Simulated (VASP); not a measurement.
# Settings for GaP: bands with their orbital characters

GaP, F-43m (no. 216), 2 atoms in the cell. R2SCAN, projected bands; PAW potentials Ga_d, P (PBE set). VASP 6.6.1.

Wanted: smallest gap over path and mesh within 0.01 eV; orbital make-up of the valence top within 0.02; orbital make-up of the conduction bottom within 0.02.

POSCAR:
```
GaP
1.0
    0.0000000000      2.7252500000      2.7252500000
    2.7252500000      0.0000000000      2.7252500000
    2.7252500000      2.7252500000      0.0000000000
Ga P
1 1
Direct
    0.0000000000      0.0000000000      0.0000000000
    0.7500000000      0.7500000000      0.7500000000
```

The series start from Cutoff ENCUT (eV): 500; k mesh: 7 × 7 × 7; PREC: Accurate; Solver at the extra k points: default. Each series keeps the choices made before it, and each single choice may use up half of a tolerance.

## Cutoff ENCUT (eV)

| Cutoff ENCUT (eV) | Smallest gap over path and mesh (eV) | Orbital make-up of the valence top, largest deviation | Orbital make-up of the conduction bottom, largest deviation |
|---|---|---|---|
| 300 | 1.852 | 0.001 | 0.000 |
| 400 | 1.850 | 0.001 | 0.002 |
| 500 | 1.850 | 0.001 | 0.000 |
| 700 (reference) | 1.850 | 0.000 | 0.000 |

Chosen: 300, the loosest value from which every tighter one stays within half of the tolerance.

## k mesh

| k mesh | Smallest gap over path and mesh (eV) | Orbital make-up of the valence top, largest deviation | Orbital make-up of the conduction bottom, largest deviation | Time (s) |
|---|---|---|---|---|
| 3 × 3 × 3 | 1.786 | 0.004 | 0.012 | 25 |
| 5 × 5 × 5 | 1.850 | 0.001 | 0.004 | 32 |
| 7 × 7 × 7 | 1.852 | 0.000 | 0.000 | 35 |
| 9 × 9 × 9 | 1.860 | 0.000 | 0.000 | 42 |
| 12 × 12 × 12 (reference) | 1.855 | 0.000 | 0.000 | 56 |

Chosen: 7 × 7 × 7.

## PREC

| PREC | Smallest gap over path and mesh (eV) | Orbital make-up of the valence top, largest deviation | Orbital make-up of the conduction bottom, largest deviation | Time (s) |
|---|---|---|---|---|
| Accurate | 1.852 | 0.000 | 0.000 | 35 |
| Normal | 1.852 | 0.000 | 0.003 | 16 |
| Single | 1.853 | 0.000 | 0.000 | 32 |

Chosen: Normal, the fastest of those that stay within half of the tolerance.

## Solver at the extra k points

| Solver at the extra k points | Smallest gap over path and mesh (eV) | Orbital make-up of the valence top, largest deviation | Orbital make-up of the conduction bottom, largest deviation | Time (s) |
|---|---|---|---|---|
| default | 1.852 | 0.000 | 0.000 | 16 |
| KPOINTS_OPT_MODE 2 | 1.852 | 0.000 | 0.000 | 32 |
| KPOINTS_OPT_NKBATCH 4 | 1.852 | 0.000 | 0.000 | 18 |

Chosen: default; no other choice that stays within half of the tolerance saves 30 % of the time.

## All choices together

| Input | Smallest gap over path and mesh (eV) | Orbital make-up of the valence top, largest deviation | Orbital make-up of the conduction bottom, largest deviation | Time (s) |
|---|---|---|---|---|
| program defaults, k points 0.5 per Å apart (naive) | 1.825 | 0.001 | 0.009 | 7.4 |
| chosen settings | 1.852 | 0.001 | 0.003 | 16 |
| reference settings throughout | 1.853 | 0.000 | 0.000 | 221 |

The tolerance is met.

## The input

INCAR:
```
SYSTEM = GaP
ALGO = Normal ; EDIFF = 1E-6
ENCUT = 300 ; ISMEAR = 0
KPAR = 2 ; LASPH = .TRUE.
LCHARG = .FALSE. ; LMIXTAU = .TRUE.
LORBIT = 11 ; LREAL = .FALSE.
LWAVE = .FALSE. ; METAGGA = R2SCAN
NBANDS = 16 ; NELM = 120
PREC = Normal ; SIGMA = 0.02
```

KPOINTS:
```
Automatic mesh
0
Gamma
  7 7 7
  0 0 0
```

KPOINTS_OPT:
```
path GXWKGLUWLK,UX
10
line-mode
reciprocal
 0.0000000000  0.0000000000  0.0000000000  G
 0.5000000000  0.0000000000  0.5000000000  X

 0.5000000000  0.0000000000  0.5000000000  X
 0.5000000000  0.2500000000  0.7500000000  W

 0.5000000000  0.2500000000  0.7500000000  W
 0.3750000000  0.3750000000  0.7500000000  K

 0.3750000000  0.3750000000  0.7500000000  K
 0.0000000000  0.0000000000  0.0000000000  G

 0.0000000000  0.0000000000  0.0000000000  G
 0.5000000000  0.5000000000  0.5000000000  L

 0.5000000000  0.5000000000  0.5000000000  L
 0.6250000000  0.2500000000  0.6250000000  U

 0.6250000000  0.2500000000  0.6250000000  U
 0.5000000000  0.2500000000  0.7500000000  W

 0.5000000000  0.2500000000  0.7500000000  W
 0.5000000000  0.5000000000  0.5000000000  L

 0.5000000000  0.5000000000  0.5000000000  L
 0.3750000000  0.3750000000  0.7500000000  K

 0.6250000000  0.2500000000  0.6250000000  U
 0.5000000000  0.0000000000  0.5000000000  X
```

Commands:
```
cat potpaw_PBE.64/Ga_d/POTCAR potpaw_PBE.64/P/POTCAR > POTCAR
mpirun -np 2 vasp_std > vasp.out
```

The chosen input took VASP 6.6.1 16 s on 2 cores (Intel Xeon Platinum 8259CL @ 2.50GHz (Skylake/Cascade Lake)), a shared host.
